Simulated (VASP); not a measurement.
Here is a VASP 6.6.1 calculation.

INCAR

```
PREC = Accurate
ENCUT = 520
EDIFF = 1E-8
ISMEAR = 0
SIGMA = 0.01
LREAL = Auto
LASPH = T
NELM = 100
ALGO = Fast
ISIF = 2
LWAVE = F
LCHARG = F
GGA = PE
LEFG = T
NBANDS = 58
```

File KPOINTS:

```
regular mesh
0
Gamma
  3 3 3
```

File POSCAR:

```
H7NF4
1.0
    3.8605000000      2.2288607142      4.0706666667
   -3.8605000000      2.2288607142      4.0706666667
    0.0000000000     -4.4577214284      4.0706666667
H N F
14 2 8
Direct
    0.0891703483      0.8372978342      0.9909208280
    0.9909208280      0.0891703483      0.8372978342
    0.8372978342      0.9909208280      0.0891703483
    0.4909208280      0.3372978342      0.5891703483
    0.3372978342      0.5891703483      0.4909208280
    0.5891703483      0.4909208280      0.3372978342
    0.4356166656      0.0687235416      0.2478092382
    0.2478092382      0.4356166656      0.0687235416
    0.0687235416      0.2478092382      0.4356166656
    0.7478092382      0.5687235416      0.9356166656
    0.5687235416      0.9356166656      0.7478092382
    0.9356166656      0.7478092382      0.5687235416
    0.0844277649      0.0844277649      0.0844277649
    0.5844277649      0.5844277649      0.5844277649
   -0.0001498308     -0.0001498308     -0.0001498308
    0.4998501692      0.4998501692      0.4998501692
    0.5713082068      0.9494547383      0.2596872407
    0.2596872407      0.5713082068      0.9494547383
    0.9494547383      0.2596872407      0.5713082068
    0.7596872407      0.4494547383      0.0713082068
    0.4494547383      0.0713082068      0.7596872407
    0.0713082068      0.7596872407      0.4494547383
    0.2362334242      0.2362334242      0.2362334242
    0.7362334242      0.7362334242      0.7362334242
```

Potentials or basis: VASP PAW PBE potentials, release 64 (H, N, F).

The run is started by

```sh
$ cat potpaw_PBE.64/H/POTCAR potpaw_PBE.64/N/POTCAR potpaw_PBE.64/F/POTCAR > POTCAR
$ mpirun -np 1 vasp_std > vasp.out
```

Question: Estimate the band gap on the k mesh.

Answer: 7.36 eV, direct.

Question: What does it give for the largest force?

Answer: 0.181 eV/Å.

Question: Estimate the pressure.

Answer: 0.9 GPa.

Electric field gradients, principal values (V/Å²):
| atom | Vxx | Vyy | Vzz |
| --- | --- | --- | --- |
| 1 H | -13.801 | -13.854 | 27.655 |
| 2 H | -13.801 | -13.854 | 27.655 |
| 3 H | -13.801 | -13.854 | 27.655 |
| 4 H | -13.801 | -13.854 | 27.655 |
| 5 H | -13.801 | -13.854 | 27.655 |
| 6 H | -13.801 | -13.854 | 27.655 |
| 7 H | -12.211 | -12.551 | 24.762 |
| 8 H | -12.211 | -12.551 | 24.762 |
| 9 H | -12.211 | -12.551 | 24.762 |
| 10 H | -12.211 | -12.551 | 24.762 |
| 11 H | -12.211 | -12.551 | 24.762 |
| 12 H | -12.211 | -12.551 | 24.762 |
| 13 H | -14.450 | -14.450 | 28.900 |
| 14 H | -14.450 | -14.450 | 28.900 |
| 15 N | -0.870 | -0.870 | 1.740 |
| 16 N | -0.870 | -0.870 | 1.740 |
| 17 F | -80.952 | -102.940 | 183.892 |
| 18 F | -80.952 | -102.940 | 183.892 |
| 19 F | -80.952 | -102.940 | 183.892 |
| 20 F | -80.952 | -102.940 | 183.892 |
| 21 F | -80.952 | -102.940 | 183.892 |
| 22 F | -80.952 | -102.940 | 183.892 |
| 23 F | 27.756 | 27.756 | -55.512 |
| 24 F | 27.756 | 27.756 | -55.512 |

As with any semilocal functional, this PBE gap is likely too small.

The VASP run behind this (24 atoms in its input) took 2.2 min of wall time on one MPI rank of Intel Xeon Platinum 8488C (Sapphire Rapids). The host was shared with other jobs, which can slow a run.
